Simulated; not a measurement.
The elements of this relaxed trial crystal are hidden behind letters.

```
lattice vectors (Å)
   1.5013    0.8668    4.7104
  -1.5013    0.8668    4.7104
   0.0000   -1.7335    4.7104
fractional positions
X 0.7604 0.7604 0.7604
X 0.2396 0.2396 0.2396
Z 0.0000 0.0000 0.0000
```

Theory: DFT PBE, scalar-relativistic, plane waves, PAW. The final run on the 3-atom cell used 420 eV, a Γ-centred 12×12×12 mesh, 0.10 eV smearing and no spin polarisation.

| Item | Value |
| --- | --- |
| Space group | R-3m (No. 166) |
| Conventional cell | a = 3.003 Å, c = 14.131 Å |
| Volume per atom | 12.26 Å³ |
| Density | 6.63 g/cm³ |
| Energy over the elements | −0.68 eV/atom |
| Gap on the 12×12×12 mesh of the 3-atom cell | 0 eV (a metal) |

Energies are uncorrected and count from the elements' standard states at the same level.

Question: X is a d-block element of period 4 and Z is a p-block element of period 2. Which elements are they?

Answer: X = Zn, Z = O, so the formula is Zn2O, here in the anti-cadmium chloride type. Density times volume gives a mean mass of 6.63 × 12.26/1.6605 = 49.0 u per atom, and this set has 48.9 u. Among the elements that the hints allow, noble gases aside, only these give it. Zn has 3 O at 2.18 Å; around O lie 6 Zn at 2.18 Å.

A structure relaxed within its symmetry needn't be a true minimum. Another cell of the same search, in P3m1, lies 140 meV/atom lower, so this cell isn't the stable form at this level.

Wall times, where recorded: PBE single point (2 runs, 3 atoms), 12 s each; PBE cell relaxation (3 runs, 3 to 6 atoms), 41 s to 5.6 min each. They ran on one thread of Intel Xeon at 2.5 GHz (Skylake/Cascade Lake). Launch command: `dft run input.yaml --threads 1 --pin off --max-ram 2560MiB --backend cpu --events-out ev --progress --plain --runs-dir out`. This isn't a like-for-like benchmark. The hosts were shared, so the times are rough. The program was a development build.
